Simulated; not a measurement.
# GdBi: the cost of one run

Program: an electronic-structure code. Level of theory: DFT PBE+U (U_eff = 6 eV on Gd 4f) with spin–orbit coupling, plane waves, PAW. These are calculated values, not measurements.

3 further runs of the same task are left out: 3 set aside as unsound or not needed. Runs told in other sessions of the task aren't counted.

## 1. The starting structure

The structure is cubic, space group Fm-3m (No. 225). The conventional cell has a = 6.398 Å, b = 6.398 Å, c = 6.398 Å, α = 90.00°, β = 90.00°, γ = 90.00°. Gd (site symmetry m-3m) is surrounded by 6 Bi at 3.20 Å. Bi (site symmetry m-3m) is surrounded by 6 Gd at 3.20 Å.

As a file:

```
CELL_PARAMETERS angstrom
0.00000 3.19917 3.19917
3.19917 0.00000 3.19917
3.19917 3.19917 0.00000
ATOMIC_POSITIONS crystal
Gd 0.50000 0.50000 0.50000
Bi 0.00000 0.00000 0.00000
```

This cell comes from an earlier session at PBE+U (U_eff = 6 eV on Gd 4f), without spin–orbit coupling: 32.742 Å³/atom at 0.00 GPa, on a 8×8×8 mesh, no gap, spin moments in the atoms' spheres Gd 7.07; Bi -0.08 μB.

## 2. Spin-orbit coupling, moments along [0, 0, 1]

input.yaml reads:

```yaml
crystal:
  lattice:
    - [0.0, 3.1991659193, 3.1991659193]
    - [3.1991659193, 0.0, 3.1991659193]
    - [3.1991659193, 3.1991659193, 0.0]
  atoms:
    - { symbol: Gd, position: [0.5, 0.5, 0.5], spin: 7.78, spin_axis: [0.0, 0.0, 1.0] }
    - { symbol: Bi, position: [0.0, 0.0, 0.0] }
basis:
  ecutwfc: 420
  ecutrho_ratio: 4
kpoints:
  mp_grid: { grid: [8, 8, 8] }
hamiltonian:
  xc: pbe
  hubbard: { sites: [{ species: Gd, l: f, u_eff: 6.0 }] }
scf:
  occupations: { method: gaussian, width: 0.05 }
  lower_state_search: "off"
  convergence: { dr2_threshold: 1.0e-09 }
output:
  forces: true
  stress: true
  eigenvalues: true
  populations: true
  hubbard: { sites: [{ species: Gd, l: f }] }
magnetization:
  noncollinear: true
  spin_orbit: true
checkpoint:
  read: start.run
  write: ck
  compress: false
  write_wavefunctions: false
  write_every: 100000
```

start.run holds the state of a PBE+U run on this cell.

The run is started by

```bash
$ dft run input.yaml --threads 4 --pin off --max-ram 9216MiB --backend cpu --events-out ev --progress --plain --runs-dir out
```

**Question.** How long does this run take on 4 threads of Intel Xeon 6975P-C (Granite Rapids), shared host, and how much memory does it need?

About 16 s, with a peak of 1.2 GiB.
